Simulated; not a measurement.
**SnS: pressure up to the limit of the methods**

One table from this session's results is given with a row withheld; the runs are named, their logs left out.

Program: an electronic-structure code. Level of theory: DFT, LDA, PAW with the program's default frozen-core files, scalar-relativistic. These are calculated values, not measurements.

## Starting point

The structure is cubic, space group Fm-3m (No. 225). Conventional cell: a = 4.962 Å, b = 4.962 Å, c = 4.962 Å, α = 90.00°, β = 90.00°, γ = 90.00°. Sn (site symmetry m-3m) has 6 S at 2.48 Å as nearest neighbours. S (site symmetry m-3m) has 6 Sn at 2.48 Å as nearest neighbours.

As a file:

```cif
data_structure
_symmetry_space_group_name_H-M 'Fm-3m'
_symmetry_Int_Tables_number 225
_cell_length_a 4.9620
_cell_length_b 4.9620
_cell_length_c 4.9620
_cell_angle_alpha 90.000
_cell_angle_beta 90.000
_cell_angle_gamma 90.000
_cell_volume 122.18
loop_
_atom_site_label
_atom_site_type_symbol
_atom_site_symmetry_multiplicity
_atom_site_Wyckoff_symbol
_atom_site_fract_x
_atom_site_fract_y
_atom_site_fract_z
_atom_site_occupancy
Sn1 Sn 4 a 0.00000 0.00000 0.00000 1
S1 S 4 b 0.50000 0.00000 0.00000 1
```

The file gives the conventional cell by its symmetry; the runs use the cell typed in the input.

Whether this phase is the stable one at these pressures isn't tested.

Atoms are numbered in the order of the input: Sn1, S2.

The first run:

input.yaml

```yaml
crystal:
  lattice:
    - [0.0, 2.4810235292, 2.4810235292]
    - [2.4810235292, 0.0, 2.4810235292]
    - [2.4810235292, 2.4810235292, 0.0]
  atoms:
    - { symbol: Sn, position: [0.0, 0.0, 0.0] }
    - { symbol: S, position: [0.5, 0.5, 0.5] }
kpoints:
  mp_grid: { grid: [13, 13, 13] }
scf:
  occupations: { method: fermi_dirac, width: 0.08 }
hamiltonian:
  xc: lda
  pseudopotentials: { kind: paw }
output:
  forces: true
  stress: true
  write_density: true
  write_potential: true
  elf: true
  volumetric_format: npy
relax:
  f_tol: 0.005
  max_steps: 40
  cell: {}
```

Launch:

```console
> dft run input.yaml --threads 1 --pin off --max-ram 2048MiB --backend cpu --events-out ev --progress --plain --runs-dir out
```

Steps of the session up to this table: Cell relaxed at zero pressure, PAW; More of the same log: cell relaxed at zero pressure; Volume scaled by 1, PAW; Volume scaled by 1, PAW (partial_waves polarizable); Volume scaled by 0.94, PAW; Volume scaled by 0.88, PAW; Volume scaled by 0.8, PAW; Volume scaled by 0.72, PAW; Volume scaled by 0.64, PAW; Volume scaled by 0.55, PAW; Volume scaled by 0.55, PAW (partial_waves polarizable).

One of the session's tables, all rows but one given; the rest of the session is left out.

```
                         method  volume over the first  volume (Å³/atom)  pressure (GPa)
                            PAW                      1            23.062            0.00
                            PAW                   0.94            21.678            4.53
                            PAW                   0.88            20.294           10.66
                            PAW                    0.8            18.449           22.51
                            PAW                   0.72            16.604           41.38
                            PAW                   0.64                 ?               ?
                            PAW                   0.55            12.684          128.55
PAW (partial_waves polarizable)                      1            23.062            0.00
PAW (partial_waves polarizable)                   0.55            12.684          128.55
```

Estimate the missing values for PAW, 0.64.

The run gave: volume (Å³/atom): 14.759; pressure (GPa): 71.16. In the column «volume (Å³/atom)» it lies between PAW (partial_waves polarizable), 0.55 (12.684) and PAW, 0.72 (16.604).

Run times: 10 timed runs behind this (inputs of 2 atoms) needed 1.5 to 18 s of wall time each (median 2.6 s), on one thread of Intel Xeon Platinum 8488C (Sapphire Rapids). The hosts were shared with other jobs. The program was a development build.
